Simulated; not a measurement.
## Cd started on a Zn site and Cd started on a Zn site, 4.55 Å apart on the ideal sites in wurtzite ZnO, 96 atoms, charge 0

All numbers come from an electronic-structure code (PAW, plane waves, no spin–orbit coupling) at the single k point (¼, ¼, ¼) without its symmetry partners. The atoms were relaxed with PBEsol in a fixed cell; other functionals are single points on those atoms unless said otherwise. The valence top and gap of the host come from its small cell on a dense mesh, with the band extrema sought between the mesh points, lined up by the mean potential, PBEsol gap 0.70 eV, HSE06 gap 2.53 eV, r²SCAN gap 1.24 eV.

Relaxed structure:

```cif
data_structure
_symmetry_space_group_name_H-M 'P 1'
_symmetry_Int_Tables_number 1
_cell_length_a 9.6898
_cell_length_b 11.1888
_cell_length_c 10.4290
_cell_angle_alpha 90.000
_cell_angle_beta 90.000
_cell_angle_gamma 90.000
_cell_volume 1130.68
loop_
_atom_site_label
_atom_site_type_symbol
_atom_site_fract_x
_atom_site_fract_y
_atom_site_fract_z
_atom_site_occupancy
Zn1 Zn 0.16386 0.08253 0.24963 1
Zn2 Zn 0.16491 0.08213 0.74911 1
Zn3 Zn 0.00031 0.33283 0.24880 1
Zn4 Zn 0.00031 0.33288 0.74874 1
Zn5 Zn 0.50037 0.08316 0.74890 1
Zn6 Zn 0.32859 0.33531 0.24456 1
Zn7 Zn 0.33116 0.33363 0.75362 1
Zn8 Zn 0.16473 0.58377 0.25029 1
Zn9 Zn 0.16685 0.58337 0.74881 1
Zn10 Zn 0.00034 0.83368 0.24901 1
Zn11 Zn 0.00031 0.83261 0.75029 1
Zn12 Zn 0.83698 0.08261 0.24960 1
Zn13 Zn 0.83567 0.08209 0.74905 1
Zn14 Zn 0.67200 0.33546 0.24470 1
Zn15 Zn 0.66958 0.33354 0.75364 1
Zn16 Zn 0.50029 0.58592 0.24427 1
Zn17 Zn 0.50019 0.58632 0.75388 1
Zn18 Zn 0.33111 0.82977 0.24953 1
Zn19 Zn 0.33210 0.83297 0.74939 1
Zn20 Zn 0.83586 0.58374 0.25033 1
Zn21 Zn 0.83378 0.58337 0.74875 1
Zn22 Zn 0.66956 0.82968 0.24947 1
Zn23 Zn 0.66856 0.83294 0.74932 1
Zn24 Zn 0.00015 0.16720 0.49826 1
Zn25 Zn 0.00014 0.16660 0.99930 1
Zn26 Zn 0.32798 0.16430 0.50447 1
Zn27 Zn 0.33130 0.16609 0.99427 1
Zn28 Zn 0.16359 0.41706 0.49964 1
Zn29 Zn 0.16484 0.41756 0.99888 1
Zn30 Zn 0.00008 0.66640 0.49997 1
Zn31 Zn 0.00002 0.66663 0.99928 1
Zn32 Zn 0.67238 0.16435 0.50438 1
Zn33 Zn 0.66906 0.16612 0.99439 1
Zn34 Zn 0.50011 0.41709 0.00042 1
Zn35 Zn 0.33127 0.67019 0.49955 1
Zn36 Zn 0.33137 0.66683 0.99914 1
Zn37 Zn 0.16487 0.91600 0.49958 1
Zn38 Zn 0.16632 0.91641 0.99965 1
Zn39 Zn 0.83660 0.41708 0.49971 1
Zn40 Zn 0.83528 0.41753 0.99892 1
Zn41 Zn 0.66898 0.67017 0.49970 1
Zn42 Zn 0.66881 0.66681 0.99906 1
Zn43 Zn 0.50019 0.91374 0.50359 1
Zn44 Zn 0.50019 0.91369 0.99503 1
Zn45 Zn 0.83542 0.91596 0.49948 1
Zn46 Zn 0.83399 0.91643 0.99968 1
Cd1 Cd 0.50045 0.08232 0.25098 1
Cd2 Cd 0.49999 0.41706 0.49776 1
O1 O 0.00046 0.16730 0.18780 1
O2 O 0.00032 0.16688 0.68728 1
O3 O 0.31931 0.17202 0.18129 1
O4 O 0.33215 0.16727 0.69337 1
O5 O 0.16309 0.41964 0.18710 1
O6 O 0.16678 0.41678 0.68856 1
O7 O 0.00030 0.66806 0.18833 1
O8 O 0.00034 0.66658 0.68862 1
O9 O 0.68155 0.17218 0.18135 1
O10 O 0.66858 0.16723 0.69326 1
O11 O 0.50027 0.41633 0.19176 1
O12 O 0.50043 0.41739 0.70545 1
O13 O 0.33036 0.66448 0.18753 1
O14 O 0.33368 0.66641 0.68852 1
O15 O 0.16699 0.91631 0.18878 1
O16 O 0.16611 0.91599 0.68837 1
O17 O 0.83760 0.41964 0.18712 1
O18 O 0.83394 0.41680 0.68859 1
O19 O 0.67028 0.66441 0.18747 1
O20 O 0.66684 0.66635 0.68863 1
O21 O 0.50035 0.90041 0.18259 1
O22 O 0.50033 0.91525 0.69252 1
O23 O 0.83368 0.91636 0.18880 1
O24 O 0.83455 0.91594 0.68829 1
O25 O 0.16465 0.08117 0.43850 1
O26 O 0.16476 0.08185 0.93722 1
O27 O 0.00007 0.33278 0.43767 1
O28 O 0.00011 0.33264 0.93734 1
O29 O 0.50014 0.08371 0.45873 1
O30 O 0.50017 0.08236 0.93972 1
O31 O 0.31826 0.32490 0.43244 1
O32 O 0.33250 0.33465 0.94193 1
O33 O 0.16690 0.58358 0.43964 1
O34 O 0.16580 0.58350 0.93736 1
O35 O 0.00016 0.83177 0.43803 1
O36 O 0.00015 0.83295 0.93894 1
O37 O 0.83569 0.08117 0.43847 1
O38 O 0.83552 0.08185 0.93716 1
O39 O 0.68185 0.32504 0.43254 1
O40 O 0.66764 0.33464 0.94190 1
O41 O 0.50012 0.59962 0.43204 1
O42 O 0.50005 0.58479 0.94272 1
O43 O 0.33243 0.83629 0.43853 1
O44 O 0.33141 0.83265 0.93765 1
O45 O 0.83330 0.58360 0.43964 1
O46 O 0.83435 0.58345 0.93732 1
O47 O 0.66783 0.83622 0.43849 1
O48 O 0.66895 0.83266 0.93760 1
```

Chemical potentials μ are those of reference phases of the elements at zero temperature by the same functional (the usual solids, diamond for C, grey Sn, and the molecules H2, N2, O2, F2, Cl2, Br2 and S8).

```
functional  E(defect) − E(host) − Σ nμ + q·E_VBM (eV)  monopole (eV)  alignment (eV)  formation energy at E_F = VBM (eV)  moment (μB)            wall time, shared host
    PBEsol                                       2.20           0.00            0.00                                2.20  0 (no spin)  5 s on NVIDIA GB200 (relaxation)
     HSE06                                       2.75           0.00            0.00                                2.75  0 (no spin)              38 s on NVIDIA GB200
    r²SCAN                                       2.28           0.00            0.00                                2.28  0 (no spin)             4.8 s on NVIDIA GB200
```

HSE06 one-electron levels near the gap (the ten most localised at most), from the host's valence top:

```csv
level (eV),spin,filling,atoms sharing it,element of the atom with most weight
-0.26,both,2.00,71.8,spread
-0.11,both,2.00,76.4,spread
-0.02,both,2.00,74.5,spread
```

r²SCAN one-electron levels near the gap (the ten most localised at most), from the host's valence top:

```
level (eV)  spin  filling  atoms sharing it  element of the atom with most weight
     -0.28  both     2.00              81.9                                spread
     -0.24  both     2.00              79.5                                spread
     -0.11  both     2.00              84.0                                spread
     -0.01  both     2.00              82.2                                spread
```

All elements are taken at their own reference at once; growth conditions shift these energies, within the limits that competing phases set.

One k point and a cell of this size can leave errors of several tenths of an eV in such numbers.
